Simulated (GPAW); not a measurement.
NbW:

```
Nb W
1.0
     0.00000    2.67934    2.67934
     2.67934    0.00000    2.67934
     2.67934    2.67934    0.00000
Nb W
1 1
Direct
  0.00000 0.00000 0.00000
  0.50000 0.50000 0.50000
```

The cell was built by a generator and needn't be a form met in nature.

| Item | Value |
| --- | --- |
| Program | GPAW 26.7.0 |
| Task | relaxation of cell and atoms |
| Functional | LDA |
| Potentials or basis | the program's PAW data sets (release 1.2.1) made for this functional |
| Cutoff | 600 eV |
| Basis | pw |
| k mesh | 6 × 6 × 6 |
| Occupations | fermi-dirac, width 0.05 eV |
| Spin | no spin polarisation |

At the start: pressure -10.6 GPa; volume 19.23 Å³/atom.

Task: Where does the relaxation end?

Result: Over 4 steps the energy falls by 43.4 meV/atom and the volume is 18.03 Å³/atom (-6.3 %); space group Fm-3m (No. 225, to 0.05 Å).

The path:
| step | energy change (eV) | largest force (eV/Å) | pressure (GPa) | volume (Å³) |
| --- | --- | --- | --- | --- |
| 1 | 0.0000 | 0.0000 | -10.57 | 38.47 |
| 2 | -0.0561 | 0.0000 | -6.51 | 37.44 |
| 3 | -0.0868 | 0.0000 | 0.57 | 35.94 |
| 4 | -0.0869 | 0.0000 | -0.02 | 36.06 |

Final structure:
```cif
data_structure
_symmetry_space_group_name_H-M 'P 1'
_symmetry_Int_Tables_number 1
_cell_length_a 3.7083
_cell_length_b 3.7083
_cell_length_c 3.7083
_cell_angle_alpha 60.000
_cell_angle_beta 60.000
_cell_angle_gamma 60.000
_cell_volume 36.06
loop_
_atom_site_label
_atom_site_type_symbol
_atom_site_fract_x
_atom_site_fract_y
_atom_site_fract_z
_atom_site_occupancy
Nb1 Nb 0.00000 0.00000 0.00000 1
W1 W 0.50000 0.50000 0.50000 1
```

Caveat: the real-space grid changes only in steps as the cell moves.

Timing: the LDA cell relaxation behind this (2 atoms in its input) took 37 s of wall time on one thread of Arm Neoverse V2. The host was shared with other jobs.
